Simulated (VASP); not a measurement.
Runs of VASP 6.6.1 on TiSe. Symmetry: Pm-3m, No. 221, cubic system. The conventional cell has a = 3.403 Å, b = 3.403 Å, c = 3.403 Å, α = 90.00°, β = 90.00°, γ = 90.00°. Ti (site symmetry m-3m) is surrounded by 8 Se at 2.95 Å. Se (site symmetry m-3m) has 8 Ti at 2.95 Å as nearest neighbours. The cell comes from a database or a generator and needn't be the stable form of this composition.

```tsv
level	spin	U	fixed moment (μB)	gap on the mesh (eV)	pressure (GPa)	moment (μB)
PBE	collinear, ferromagnetic start	-	2	-	(a)	2.00
PBE+U	collinear, random start	Ti d U = 3 eV	-	none	-11.3	0.11
PBE+U	collinear, ferromagnetic start	Ti d U = 3 eV	2	-	0.7	2.00
PBE	collinear, random start	-	-	none	-14.0	0.00
PBE	collinear, ferromagnetic start	-	-	none	-14.0	0.00
PBE+U	collinear, zero start	Ti d U = 3 eV	-	none	-11.3	0.00
```

Alike in all rows: task single point; potentials or basis VASP PAW PBE potentials, release 64 (Ti_sv, Se); cell as given; k mesh 6 × 6 × 6; cutoff (eV) 520; smearing gaussian 0.05 eV.

Question: Fill in the values left out.

Answer: (a) -8.4.

Caveats: the total moment is fixed, so each spin has its own Fermi level (some runs).

A k mesh can miss the band edges, and the runs leave out spin-orbit coupling on Se.

A gap of «none» marks a metal or a gap under the smearing width.

Wall times with 2 atoms in the input: PBE single point (3 runs), 21 to 68 s each; PBE+U single point (3 runs), 21 to 77 s each. They ran on one MPI rank of AMD EPYC 9R45 (Zen 5). Launch command: `mpirun -np 1 vasp_std > vasp.out`. The times give a sense of scale, and aren't a controlled comparison. The hosts were shared, so the times are rough.
